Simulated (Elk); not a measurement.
## Band table of In (bcc type)

```
cell (Å)
  -1.9330 1.9330 1.9330
  1.9330 -1.9330 1.9330
  1.9330 1.9330 -1.9330
atom  nuclear charge  fractional position
  1  49.00  0.0000 0.0000 0.0000
```

The cell is a prototype at a set volume, not relaxed; it needn't be the stable phase.

All numbers are PBE results (scalar-relativistic) from Elk 11.2.3 (with local patches), with a Γ-centred 14×14×14 k mesh, Fermi–Dirac smearing of 0.054 eV, R·Kmax = 7.5, lmax = 8, sphere radii In 2.60 bohr, no spin polarisation. Methods: all-electron APW+lo with Dirac cores.

Elk's basis wasn't converged run by run.

Path points, in fractions of the reciprocal vectors: Γ (0.000, 0.000, 0.000), H (0.500, -0.500, 0.500), N (0.000, 0.000, 0.500), P (0.250, 0.250, 0.250). The distance column jumps between branches of the path. Levels in eV from the Fermi level; bands 4 to 14, counted from the lowest band of the run. The gap is zero.

```
# k(1/Å) point b4 b5 b6 b7 b8 b9 b10 b11 b12 b13 b14
0.000 Γ -14.51 -14.51 -14.51 -14.30 -14.30 -8.85 10.11 10.11 10.11 13.07 13.07
0.163 - -14.51 -14.51 -14.51 -14.31 -14.30 -8.74 9.43 9.57 9.57 11.99 12.67
0.325 - -14.50 -14.50 -14.49 -14.33 -14.30 -8.42 8.06 8.31 8.31 10.54 12.75
0.488 - -14.47 -14.47 -14.45 -14.36 -14.30 -7.88 6.64 6.89 6.89 9.24 13.28
0.650 - -14.43 -14.43 -14.41 -14.40 -14.32 -7.12 5.36 5.53 5.53 8.12 14.10
0.813 - -14.43 -14.38 -14.38 -14.36 -14.36 -6.15 4.28 4.31 4.31 7.20 15.17
0.975 - -14.47 -14.41 -14.34 -14.34 -14.31 -4.97 3.27 3.27 3.41 6.46 12.78
1.138 - -14.51 -14.47 -14.28 -14.28 -14.26 -3.61 2.42 2.42 2.75 5.89 10.16
1.300 - -14.55 -14.53 -14.23 -14.23 -14.22 -2.12 1.80 1.80 2.23 5.49 7.82
1.463 - -14.58 -14.57 -14.21 -14.21 -14.21 -0.60 1.42 1.42 1.77 5.25 5.96
1.625 H -14.59 -14.59 -14.20 -14.20 -14.20 0.40 1.30 1.30 1.30 5.17 5.17
1.789 - -14.57 -14.57 -14.21 -14.20 -14.19 -0.45 0.86 1.43 2.16 5.46 5.78
1.954 - -14.55 -14.53 -14.27 -14.24 -14.19 -1.48 -0.02 1.81 3.19 6.40 7.17
2.118 - -14.52 -14.48 -14.35 -14.29 -14.18 -2.35 -0.92 2.43 4.02 7.96 8.94
2.282 - -14.50 -14.44 -14.41 -14.32 -14.17 -3.03 -1.69 3.23 4.80 9.88 10.95
2.446 - -14.52 -14.50 -14.36 -14.32 -14.16 -3.50 -2.27 4.17 5.64 11.14 11.63
2.610 - -14.58 -14.52 -14.32 -14.31 -14.16 -3.78 -2.63 5.07 6.52 10.17 10.24
2.774 N -14.59 -14.53 -14.30 -14.30 -14.16 -3.88 -2.75 5.52 7.03 9.50 9.63
2.939 - -14.59 -14.52 -14.31 -14.30 -14.18 -4.88 -1.54 5.66 7.14 9.56 9.71
3.103 - -14.58 -14.51 -14.32 -14.30 -14.23 -6.08 0.30 6.07 7.45 9.76 9.93
3.267 - -14.56 -14.49 -14.33 -14.30 -14.29 -7.08 2.35 6.74 7.96 10.09 10.31
3.431 - -14.54 -14.49 -14.38 -14.33 -14.29 -7.86 4.57 7.61 8.62 10.57 10.85
3.595 - -14.53 -14.50 -14.45 -14.32 -14.30 -8.41 6.89 8.62 9.33 11.21 11.55
3.760 - -14.52 -14.51 -14.50 -14.31 -14.30 -8.74 9.06 9.62 9.90 12.06 12.40
3.924 Γ -14.51 -14.51 -14.51 -14.30 -14.30 -8.85 10.11 10.11 10.11 13.07 13.07
4.089 - -14.52 -14.52 -14.49 -14.31 -14.31 -8.74 9.06 9.71 9.71 12.23 12.23
4.255 - -14.52 -14.52 -14.44 -14.31 -14.31 -8.40 7.15 8.41 8.41 12.12 12.12
4.420 - -14.52 -14.52 -14.37 -14.31 -14.31 -7.84 5.20 6.80 6.80 12.68 12.68
4.586 - -14.53 -14.53 -14.31 -14.31 -14.31 -7.05 3.42 5.25 5.25 13.61 13.61
4.752 - -14.52 -14.52 -14.31 -14.31 -14.28 -6.03 1.88 3.83 3.83 14.79 14.79
4.917 - -14.51 -14.51 -14.30 -14.30 -14.28 -4.82 0.63 2.57 2.57 16.18 16.18
5.083 - -14.49 -14.49 -14.32 -14.30 -14.30 -3.52 -0.23 1.50 1.50 17.71 17.71
5.248 - -14.45 -14.45 -14.39 -14.30 -14.30 -2.58 -0.26 0.62 0.62 19.19 19.19
5.331 P -14.43 -14.43 -14.43 -14.30 -14.30 -2.48 0.26 0.26 0.26 19.59 19.59
5.414 - -14.47 -14.41 -14.41 -14.30 -14.30 -2.53 -0.05 -0.05 1.03 18.91 19.02
5.580 - -14.53 -14.38 -14.38 -14.30 -14.30 -2.71 -0.50 -0.50 2.94 16.34 16.58
5.745 - -14.55 -14.38 -14.38 -14.28 -14.28 -2.79 -0.72 -0.72 5.06 13.77 14.19
5.911 - -14.53 -14.41 -14.41 -14.26 -14.26 -2.70 -0.72 -0.72 7.06 11.66 11.99
6.076 - -14.47 -14.45 -14.45 -14.24 -14.24 -2.44 -0.50 -0.50 7.37 10.01 10.01
6.242 - -14.49 -14.49 -14.38 -14.21 -14.21 -1.97 -0.08 -0.08 5.76 8.25 8.25
6.408 - -14.54 -14.54 -14.29 -14.20 -14.20 -1.29 0.47 0.47 3.96 6.75 6.75
6.573 - -14.57 -14.57 -14.22 -14.20 -14.20 -0.40 1.03 1.03 2.35 5.63 5.63
6.739 H -14.59 -14.59 -14.20 -14.20 -14.20 0.40 1.30 1.30 1.30 5.17 5.17
8.146 P -14.43 -14.43 -14.43 -14.30 -14.30 -2.48 0.26 0.26 0.26 19.59 19.59
8.227 - -14.46 -14.43 -14.40 -14.30 -14.30 -2.55 -0.29 0.38 0.85 18.93 19.19
8.390 - -14.51 -14.45 -14.32 -14.30 -14.30 -2.94 -1.23 1.21 2.17 16.41 16.57
8.553 - -14.55 -14.48 -14.30 -14.30 -14.25 -3.38 -1.97 2.48 3.64 13.85 14.07
8.715 - -14.58 -14.51 -14.31 -14.30 -14.20 -3.69 -2.47 3.96 5.22 11.53 11.81
8.878 - -14.60 -14.53 -14.31 -14.30 -14.17 -3.86 -2.72 5.27 6.71 9.80 10.00
8.959 N -14.59 -14.53 -14.30 -14.30 -14.16 -3.88 -2.75 5.52 7.03 9.50 9.63
```

The Elk run behind this took 26 s of wall time on one thread of Intel Xeon Platinum 8259CL (Skylake/Cascade Lake). Command: `OMP_NUM_THREADS=1 elk`. The host was shared, so the time is rough.
